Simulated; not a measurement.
**Ge₂Bi₂S polymorphs, one row open**

Theory: DFT PBE, scalar-relativistic, plane waves, PAW. All cells share a 420 eV cutoff and Γ-centred k meshes spaced at most about 0.3 Å⁻¹ (about 0.25 or finer for metals, 2π included). No spin polarisation.

Temperature and zero-point effects are left out. Rows are sorted by volume; energies count from the lowest form computed. Coordination counts Bi or Ge atoms around S (for each partner element, those within 1.25 times its shortest distance or 1.15 times the sum of covalent radii, where it is the nearest in units of that sum or under 1.3; the shortest distance is added where it exceeds 1.18 times the sum of covalent radii). The table shows 6 of 9 forms computed.

```csv
row,form,source,atoms,coordination,V (Å³/atom),gap on mesh (eV),ΔE (meV/atom)
1,I4/mmm,invented,5,S 8 from 3.2 Å,24.5,0,?
2,I4/mmm,invented,5,S 2,25.1,0,222
3,Pmmm,invented,5,S 4,26.9,0,120
4,Cmc2_1,invented,10,S 2,31.6,0,0
5,P4/mmm,invented,5,S 2,31.8,0,783
6,P-3m1,invented,5,S 2,32.8,0,167
```

The cell of row 1:

```cif
data_structure
_symmetry_space_group_name_H-M 'P 1'
_symmetry_Int_Tables_number 1
_cell_length_a 8.6515
_cell_length_b 8.6515
_cell_length_c 8.6515
_cell_angle_alpha 154.223
_cell_angle_beta 154.223
_cell_angle_gamma 36.776
_cell_volume 122.29
loop_
_atom_site_label
_atom_site_type_symbol
_atom_site_fract_x
_atom_site_fract_y
_atom_site_fract_z
_atom_site_occupancy
Ge1 Ge 0.75000 0.25000 0.50000 1
Ge2 Ge 0.25000 0.75000 0.50000 1
Bi1 Bi 0.40013 0.40013 0.00000 1
Bi2 Bi 0.59987 0.59987 0.00000 1
S1 S 0.00000 0.00000 0.00000 1
```

Q: Estimate the missing energy, and say where the row ranks.

A: 153 meV/atom, which puts it above row 3 and below row 6. Counting Bi or Ge atoms around S, row 1 has S 8 from 3.2 Å and the lowest form (row 4) has S 2.

An observed structure of this formula, if there is one, may be missing.

The k mesh leaves some 4 meV/atom of noise in the energy of each metallic cell. Spin–orbit coupling, which can matter for Bi, is left out. Cells relaxed within their symmetry can be saddle points. Some candidate types were left out of the draw beforehand, so a known form may be missing.
